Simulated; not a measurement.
**Which arrangement of a defect in cubic perovskite BaZrO3 is lowest?**

Calculated with an electronic-structure code (density functional theory, PAW, plane waves); no spin–orbit coupling unless a column names it. Supercell Ba7BiZr8O23, charge 0, a = 8.362 Å, b = 8.362 Å, c = 8.362 Å, α = 90.00°, β = 90.00°, γ = 90.00°, the single k point (¼, ¼, ¼) without its symmetry partners. All starts hold the same atoms, so total energies compare directly. Each was relaxed with PBEsol in a fixed cell; other functionals are single points on PBEsol atoms.

Starts (places in fractions of the cell):
- start 1: Bi started on a Ba site and an O vacancy, 5.12 Å apart on the ideal sites at (0.500, 0.500, 0.500; 0.250, 0.250, 0.000)
- start 2: Bi started on a Ba site and an O vacancy, 2.96 Å apart on the ideal sites at (0.500, 0.500, 0.500; 0.250, 0.250, 0.500)

Q: Which start is likely to end lowest, and by about how much?

A: PBEsol: start 2, by 1.41 eV over the next; r²SCAN: start 2, by 1.65 eV over the next.

```tsv
start	PBEsol energy above the lowest (eV)	r²SCAN energy above the lowest (eV)	moment (μB; PBEsol, r²SCAN)	nearest atoms at the end (Å)
start 1	1.41	1.65	1.0; 1.0	O 2.41, O 3.07, O 3.10, O 3.12
start 2	0.00	0.00	1.0; 1.0	O 2.39, O 2.97, O 2.98, O 3.04
```

The functionals agree on the lowest. By r²SCAN the Boltzmann weight of the second against the lowest is about 5e-09 at 1000 K, before site counts and vibrations.

Nearest atoms count from the first placed atom, else from the first vacant site. Each end is a point of small forces, not tested as a minimum, and a lower structure may exist that no start reached. The ideal cubic host may itself distort, and open points of one kind can be equal by symmetry.

Wall times with 39 atoms in the input: r2SCAN single point (2 runs), 40 to 42 s each; PBEsol relaxation (2 runs), 89 s to 3.3 min each. They ran on 7 threads of Arm Neoverse V2. Launch command: `dft run in.yaml --threads 7 --pin off --max-ram 13300MiB --runs-dir r --events-out ev --progress --plain`. The times give a sense of scale, and aren't a controlled comparison. The machines were shared, so the times are rough. The program was a development build.
